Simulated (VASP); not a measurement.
Set up this calculation in VASP 6.6.1, as the native input.

- Task: band structure
- Functional: PBEsol
- Potentials or basis: VASP PAW PBE potentials, release 64 (Sn_d, S)
- Cutoff: 520 eV
- k mesh: 6 × 6 × 5
- Occupations: fermi-dirac, width 0.05 eV
- Spin: spin-orbit coupling, no magnetisation
- Further INCAR settings: ALGO = Normal; EDIFF = 1e-06

The structure of SnS lies in POSCAR:

```
SnS
1.0
    2.2852300000     -2.7595200000      0.0000000000
    2.2852300000      2.7595200000      0.0000000000
    0.0000000000      0.0000000000      3.6137600000
Sn S
1 1
Direct
    0.0000000000      0.0000000000      0.0000000000
    0.5000000000      0.5000000000      0.5000000000
```

The cell was built by a generator and needn't be a form met in nature.

One way to write it, as run:

INCAR

```
SYSTEM = SnS
PREC     = Accurate       ! precision mode
ENCUT    = 520            ! plane-wave cutoff, eV
EDIFF    = 1E-6           ! SCF threshold, eV
ISMEAR   = -1             ! smearing method
SIGMA    = 0.05           ! smearing width, eV
LREAL    = .FALSE.        ! projectors in reciprocal space
LASPH    = .TRUE.         ! aspherical terms in the spheres
NELM     = 60             ! most SCF steps
ALGO     = Normal         ! electronic algorithm
ISIF     = 2              ! what is computed and relaxed
LWAVE    = .FALSE.        ! write WAVECAR
LCHARG   = .FALSE.        ! write CHGCAR
MAGMOM   = 0 0 0 0 0 0    ! initial moments
LORBIT   = 11             ! projections on sites
LSORBIT  = .TRUE.         ! spin-orbit coupling
GGA_COMPAT= .FALSE.      
GGA      = PS             ! functional
```

KPOINTS

```
Automatic mesh
0
G
  6 6 5
  0 0 0
```

KPOINTS_OPT

```
path GXSRAZGYX1A1TY,ZT
20
line-mode
reciprocal
 0.0000000000  0.0000000000  0.0000000000  G
 0.4214481290  0.4214481290  0.0000000000  X

 0.4214481290  0.4214481290  0.0000000000  X
 0.0000000000  0.5000000000  0.0000000000  S

 0.0000000000  0.5000000000  0.0000000000  S
 0.0000000000  0.5000000000  0.5000000000  R

 0.0000000000  0.5000000000  0.5000000000  R
 0.4214481290  0.4214481290  0.5000000000  A

 0.4214481290  0.4214481290  0.5000000000  A
 0.0000000000  0.0000000000  0.5000000000  Z

 0.0000000000  0.0000000000  0.5000000000  Z
 0.0000000000  0.0000000000  0.0000000000  G

 0.0000000000  0.0000000000  0.0000000000  G
-0.5000000000  0.5000000000  0.0000000000  Y

-0.5000000000  0.5000000000  0.0000000000  Y
-0.4214481290  0.5785518710  0.0000000000  X1

-0.4214481290  0.5785518710  0.0000000000  X1
-0.4214481290  0.5785518710  0.5000000000  A1

-0.4214481290  0.5785518710  0.5000000000  A1
-0.5000000000  0.5000000000  0.5000000000  T

-0.5000000000  0.5000000000  0.5000000000  T
-0.5000000000  0.5000000000  0.0000000000  Y

 0.0000000000  0.0000000000  0.5000000000  Z
-0.5000000000  0.5000000000  0.5000000000  T
```

Potentials or basis: VASP PAW PBE potentials, release 64 (Sn_d, S).

Run with:

```sh
$ cat potpaw_PBE.64/Sn_d/POTCAR potpaw_PBE.64/S/POTCAR > POTCAR
$ mpirun -np 1 vasp_ncl > vasp.out
```

Results of the run:

```
Pressure                                              : -3.6 GPa
Valence electrons inside the program's atomic spheres : Sn 12.00; S 3.62
```

Caveat: the PAW data sets were made with another functional, which shifts forces and pressure a little.

Wall time 2.7 min on 1 thread of Intel(R) Xeon(R) 6975P-C (Granite Rapids) (shared host), peak memory 0.31 GiB.
